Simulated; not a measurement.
# Energy ranking of CdHg3S4 structures

Theory: DFT PBE, scalar-relativistic, plane waves, PAW. Settings: cutoff 420 eV, Γ-centred meshes spaced at most about 0.3 Å⁻¹, and about 0.25 Å⁻¹ or finer for metals (2π included), Gaussian smearing. No spin polarisation.

Energies over the elements count from the elements' standard structures at the same level, with no fitted energy shifts. The references include crystalline Hg.

Temperature and zero-point effects are left out. Larger cells and other orderings weren't all tried, so the list isn't exhaustive. The k mesh leaves some 4 meV/atom of noise in the energy of each metallic cell. Spin–orbit coupling, which can matter for Hg, is left out. The reference form of S is held partly by dispersion forces, which this level lacks.

Invented guesses were relaxed alike, and ends that match in structure were merged. ΔE counts from the first row. Coordination counts S atoms around Cd and Hg (those within 1.25 times the shortest such distance or 1.15 times the sum of covalent radii, 1.27 where that leaves under three). The ends were matched against large subsets of the Crystallography Open Database and the Materials Project, so a missing match doesn't prove that a structure is unreported.

```
#                            reached from  type and space group  atoms  Å³/atom  coordination  ΔE (meV/atom)  gap on mesh (eV)  in databases
1  Cd and Hg ordered on zinc blende sites       P-4m2 (No. 115)      8     26.7    Cd 4, Hg 4              0              0.00      no match
2  Cd and Hg ordered on zinc blende sites       I-42m (No. 121)      8     26.6    Cd 4, Hg 4              1              0.00      no match
3  Cd and Hg ordered on zinc blende sites       P-43m (No. 215)      8     26.6    Cd 4, Hg 4              1              0.00      no match
4     Cd and Hg ordered on wurtzite sites        P3m1 (No. 156)      8     26.7    Cd 4, Hg 4              2              0.00      no match
```

The first two are tied within the noise. The first: Space group P-4m2 (No. 115), tetragonal, a = 4.229 Å, c = 11.929 Å. Around Cd lie 4 S at 2.57 Å; Hg on a site of symmetry 2mm has 4 S at 2.59 Å; around Hg on a site of symmetry -4m2 lie 4 S at 2.59 Å; around S on its first site lie 2 Cd at 2.57 Å and 2 Hg at 2.59 Å; S on its second site is surrounded by 4 Hg at 2.59 Å. Its energy over the elements is −0.28 eV/atom. Whether it is stable depends on the other phases of the system, which aren't compared here. An observed structure of this formula, if there is one, may be missing.

```
Cd Hg S
1.0
     4.22872    0.00000    0.00000
     0.00000    4.22872    0.00000
     0.00000    0.00000   11.92885
Cd Hg S
1 3 4
Direct
  0.50000 0.50000 0.00000
  0.00000 0.00000 0.75169
  0.00000 0.00000 0.24831
  0.50000 0.50000 0.50000
  0.50000 0.00000 0.12233
  0.00000 0.50000 0.37417
  0.50000 0.00000 0.62583
  0.00000 0.50000 0.87767
```

The second: Space group I-42m (No. 121), tetragonal, a = 5.973 Å, c = 11.948 Å. Cd is surrounded by 4 S at 2.57 Å; around Hg on a site of symmetry -42m lie 4 S at 2.59 Å; around Hg on a site of symmetry -4 lie 4 S at 2.59 Å; around S lie 1 Cd at 2.57 Å and 3 Hg at 2.59 Å. Counting S atoms around Cd and Hg, the first and the second both have Cd 4, Hg 4. Shaken at random and relaxed again, row 3 came back. Cells without such a test can be saddle points.
